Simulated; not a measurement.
Crystal: PtBr2.

```xyz
3
Lattice="3.4754 -2.1305 0.0000 3.4754 2.1305 0.0000 -0.0034 0.0000 4.9010" Properties=species:S:1:pos:R:3 pbc="T T T"
Pt    0.0000    0.0000    0.0000
Br    4.7804    0.0000    1.4159
Br    2.1669    0.0000    3.4851
```

The cell comes from a database or a generator and needn't be the stable form of this composition.

Program: an electronic-structure code. Alike in all runs: task single point; potentials or basis built-in PAW; spin collinear, ferromagnetic start; cell as given; k mesh 5 × 5 × 4; smearing gaussian 0.05 eV.

Problem. Order these runs on this cell by their pressure, lowest first.
A. level PBEsol+U; U Pt d U = 4 eV; fixed moment (μB) 4; cutoff (eV) 420
B. level PBEsol+U; U Pt d U = 3 eV; cutoff (eV) 420
C. level r2SCAN+U; U Pt d U = 3 eV; cutoff (eV) 500

Solution. B (-6.2 GPa), C (-0.2 GPa), A (9.0 GPa).

Caveats: the magnetic or orbital state may not be the lowest; the PAW data sets come from PBE, with cores solved anew for the run's functional, which leaves a small shift of forces and pressure; the total moment is fixed, so each spin has its own Fermi level (some runs); the thresholds are loose for stress (some runs).

Wall times with 3 atoms in the input: r2SCAN+U single point, 22 s; PBEsol+U single point (2 runs), 24 to 38 s each. They ran on 2 threads of Intel Xeon Platinum 8259CL (Skylake/Cascade Lake). The times give a sense of scale, and aren't a controlled comparison. The hosts were shared with other jobs. The program was a development build.
